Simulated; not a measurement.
Input

```yaml
crystal:
  lattice:
    - [4.4155646897, 0.0, 0.0]
    - [-2.2077823449, 3.8239911933, 0.0]
    - [0.0, 0.0, 2.823835361]
  atoms:
    - { symbol: Ga, position: [1.0, 1.0, 0.0] }
    - { symbol: Ga, position: [0.3333333333, 0.6666666667, 0.5] }
    - { symbol: Ga, position: [0.6666666667, 0.3333333333, 0.5] }
hamiltonian:
  xc: pbesol
  pseudopotentials:
    kind: paw
    paw:
      Ga: "pseudopotentials/Ga.paw"
basis:
  ecutwfc: 420
  fft_grid_basis: typed
kpoints:
  mp_grid: { grid: [9, 9, 12], shift: [0, 0, 0] }
magnetization:
  spin_polarized: false
scf:
  occupations: { method: fermi_dirac, width: 0.1 }
  lower_state_search: "off"
output:
  stress: true
```

Output

```
Warning: the record states the generating functional pbe (its physics header spells it `PBE`), which answers neither for hamiltonian.xc's functional nor for the pbesol family's — results may be inconsistent (PPs are generated against a specific XC)
Engine: dft, x86_64-unknown-linux-gnu
Pseudopotentials: kind: paw
Pseudopotential: Ga, paw, valence charge 13, recommended cutoff 420 eV (normal) 
Functional definition: PBEsol
  exchange = pbesol_x
  correlation = pbesol_c
Crystal: 3 atoms, lattice volume = 47.681 Å³
Basis set: ecut = 420 eV, 915 PW (Γ)
Bands: 24, of which v1, the nominal top of the filled ones, is band 20 counted from 1 (19 counted from 0)
Symmetry: 24 space group operations
Space group: P6/mmm (ITA 191), of the structure as read, at distance tolerance 3.6e-5 Å
k-points: 84 of 972
Non-local potential: Ga, projectors of the file, l = 0: 2, l = 1: 2, l = 2: 3, l = 3: 1
PAW form: soft (Blöchl's): semilocal exchange-correlation on the pseudo side does not see the compensation charge
PAW frozen core: Ga, regenerated for the run's functional, and the local potential with it (the file was generated under x = pbe(κ = 0.804, μ = 0.2195149727645171), c = pbe(β = 0.06672455060314922))
PAW one-centre angular grid: Ga, 590 points (default); XC on 64 Gauss nodes
Initial density: superposition of atomic densities (neutral atoms: chi_scale 0, normalization atom), corrected by the library's trained network
Initial wavefunctions: pseudopotential atomic-orbital guess
Functional: x = pbesol(κ = 0.804, μ = 0.12345679012345678), c = pbesol(β = 0.046)
SCF iter   1: F=—  HF=-11229.279870 eV  |F-HF|=—  |Δ(HF+E_count)|=         —  Δρ=2.67e-3  dr2=1.88e-3  ethr=1.77e-3  ⟨swp⟩=5.2  Hψ=8048  notcnv=0
SCF iter   2: F=—  HF=-11229.278283 eV  |F-HF|=—  |Δ(HF+E_count)|=   1.59e-3  Δρ=1.03e-3  dr2=4.12e-4  ethr=4.82e-6  ⟨swp⟩=2.0  Hψ=4134  notcnv=0
SCF iter   3: F=—  HF=-11229.278217 eV  |F-HF|=—  |Δ(HF+E_count)|=   6.60e-5  Δρ=4.40e-4  dr2=4.72e-5  ethr=1.06e-6  ⟨swp⟩=2.0  Hψ=2342  notcnv=0
SCF iter   4: F=—  HF=-11229.278217 eV  |F-HF|=—  |Δ(HF+E_count)|=   7.70e-9  Δρ=1.60e-4  dr2=1.15e-5  ethr=1.21e-7  ⟨swp⟩=2.0  Hψ=3522  notcnv=0
SCF iter   5: F=—  HF=-11229.278213 eV  |F-HF|=—  |Δ(HF+E_count)|=   3.86e-6  Δρ=3.67e-5  dr2=3.31e-7  ethr=2.96e-8  ⟨swp⟩=2.0  Hψ=3649  notcnv=0
SCF iter   6: F=-11229.278213 eV  HF=-11229.278213 eV  |F-HF|=4.20e-8  |Δ(HF+E_count)|=   7.66e-8  Δρ=1.31e-5  dr2=2.35e-8  ethr=2.56e-10  ⟨swp⟩=4.1  Hψ=7366  notcnv=0
SCF 1 converged in 6 iterations: F = -11229.278213 eV  dr2 = 2.35e-8
SCF converged after 6 iterations
Free energy (F): -11229.278213 eV
Harris-Foulkes:  -11229.278213 eV  (|F-HF|=4.20e-8)
Internal energy: -11229.233658 eV  (E = F + TS)
E sigma→0 (E₀):  -11229.255936 eV
Entropy (-TS):   -0.044555 eV (-14.852 meV/atom)
Fermi energy:    12.049508 eV
--- Per-component energies (eV) ---
  E_band       = -23.024612
  E_kinetic    = 350.720017
  E_local      = -4994.262976  (includes V_loc(G=0)·N_el)
  E_nonlocal   = 1270.216272
  E_hartree    = 2372.710398
  E_xc         = -210.285554
  E_vxc        = -179.878228  (∫ρ·V_xc dr)
  E_paw        = -5837.712090  (= ΣΔE_a)
  E_vpaw       = -1215.238021  (= ΣTr[D̂ρ^β])
  E_aug_tail   = -0.000368  (compensation charges beyond the density's cutoff)
  E_ewald      = -4183.208291
  E_core_change = 2.588933  (= ΣΔE_core)
  E_smearing   = -0.044555  (= −TS)
  E_closure    = -0.000000  (closes the sum)
  Σ components = -11229.278213   (vs F -11229.278213, Δ=0.00e0)
--- Stress (GPa, compression-positive) ---
       11.049370      -0.000000       0.000000
       -0.000000      11.049370       0.000000
        0.000000       0.000000       8.658379
  P = ⅓ Tr σ = 10.2524 GPa (102.524 kbar)
```

Command:

```sh
dft run input.yaml --threads 2 --pin off --max-ram 5120MiB --backend cpu --events-out ev --progress --plain --runs-dir out
```

On 2 threads of AMD EPYC 7R43 64-Core Processor (Zen 3) (shared host) this took about 4.3 s of wall time and 7.8 s of CPU time.
